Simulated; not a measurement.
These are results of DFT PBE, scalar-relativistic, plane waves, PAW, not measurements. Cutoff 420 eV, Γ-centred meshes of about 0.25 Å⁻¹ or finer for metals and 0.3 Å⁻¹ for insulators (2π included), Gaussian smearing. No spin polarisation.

These are static total energies at zero pressure.

Two forms of AlSi₂N were relaxed alike.

A.

```
CELL_PARAMETERS angstrom
3.49766 0.00000 0.00000
-1.74883 3.02906 0.00000
0.00000 0.00000 11.57801
ATOMIC_POSITIONS crystal
Al 0.33333 0.66667 0.99694
Al 0.66667 0.33333 0.20492
Si 0.66667 0.33333 0.79636
Si 0.33333 0.66667 0.71051
Si 0.33333 0.66667 0.50759
Si 0.66667 0.33333 0.42050
N 0.66667 0.33333 0.95414
N 0.33333 0.66667 0.15904
```

B.

```
CELL_PARAMETERS angstrom
3.49386 0.00000 0.00000
-1.74693 3.02577 0.00000
0.00000 0.00000 5.83102
ATOMIC_POSITIONS crystal
Al 0.33333 0.66667 0.95101
Si 0.66667 0.33333 0.55344
Si 0.33333 0.66667 0.37868
N 0.66667 0.33333 0.86687
```

Problem. Which would you expect to be lower, and how large is the difference?

Solution. A is lower, by 46 meV/atom. A has space group P3m1 (No. 156), 15.3 Å³/atom and no gap on its mesh; B has space group P3m1 (No. 156), 15.4 Å³/atom and no gap. Counting Al or Si atoms around N (for each partner element, those within 1.25 times its shortest distance or 1.15 times the sum of covalent radii, where it is the nearest in units of that sum or under 1.3), A and B both have N 4. A and B both hold Si–Si nets. Both come from trial cells of a structure search, whose lowest cell (Pmn2_1, 15.0 Å³/atom) lies 50 meV/atom below the lower of the two.

Trial moments fell under 0.15 μB along the way in P3m1; another start might hold them. With atoms moved at random, A and B came back. Some structure types and database cells were kept out of the candidates from the start, so a known form may be missing.

Wall time of the runs with 4 to 8 atoms in the input, where recorded: PBE single point (4 runs), 19 to 40 s each; PBE cell relaxation (3 runs), 66 s to 3.7 min each. They ran on one thread of Intel Xeon at 2.5 GHz (Skylake/Cascade Lake). Launch command: `dft run input.yaml --threads 1 --pin off --max-ram 2560MiB --backend cpu --events-out ev --progress --plain --runs-dir out`. Each time covers all that its run computed. The hosts were shared with other jobs. The program was a development build.
